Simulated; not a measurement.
TiTe2:

```
Ti Te
1.0
     3.02557    0.00000    0.00000
     0.00000    3.02557    0.00000
     0.00000    0.00000    9.30163
Ti Te
1 2
Direct
  0.00000 0.00000 0.00000
  0.00000 0.00000 0.29431
  0.00000 0.00000 0.70569
```

The cell was built by a generator and needn't be a form met in nature.

```yaml
Program: an electronic-structure code
Task: relaxation of cell and atoms
Functional: revPBE
Potentials_or_basis: built-in PAW
Cutoff: "420 eV (not typed: the program's choice for these potentials)"
k_mesh: 9 × 9 × 3
Occupations: fermi-dirac, width 0.05 eV
Spin: no spin polarisation
```

At the start: volume 28.38 Å³/atom.

Problem. Where does the relaxation end?

Solution. It ends after 13 steps and the volume is 37.11 Å³/atom (+30.7 %); space group P4/mmm (No. 123, to 0.05 Å).

The path:
```
step  energy change (eV)  largest force (eV/Å)  volume (Å³)
   1              0.0000                0.0294        85.15
   2             -0.1109                0.0970        96.49
   3             -0.1380                0.0861        97.82
   4             -0.1469                0.0430       100.78
   5             -0.1478                0.0021       102.15
   6             -0.1479                0.0012       101.91
   7             -0.1553                0.0020       101.91
   8             -0.1586                0.0088       103.96
   9             -0.1621                0.0285       108.42
  10             -0.1625                0.0010       109.59
  11             -0.1624                0.0105       111.42
  12             -0.1625                0.0003       111.33
  13             -0.1641                0.0002       111.33
```

Final structure:
```
Ti Te
1.0
     3.11258    0.00000    0.00000
     0.00000    3.11258    0.00000
     0.00000    0.00000   11.49091
Ti Te
1 2
Direct
  0.00000 0.00000 0.00000
  0.00000 0.00000 0.24073
  0.00000 0.00000 0.75927
```

Caveat: the volume moved by over 15 %; the plane-wave basis is chosen anew once the cell has moved, so the energies of steps on either side of that aren't comparable; this functional lacks dispersion, which binds the layers, so the pressure and a relaxed spacing across them are unreliable, and here the layers came unbound; the PAW data sets come from PBE, with cores solved anew for the run's functional, which leaves a small shift of forces and pressure.

Time and hardware: a run of the revPBE cell relaxation behind this (3 atoms in its input) took 16 s on 2 threads of AMD EPYC 9R45 (Zen 5), with a peak memory of 0.51 GiB. Launch command: `dft run input.yaml --threads 2 --pin off --max-ram 5632MiB --backend cpu --events-out ev --progress --plain --runs-dir out`. The host was shared with other jobs. The program was a development build.
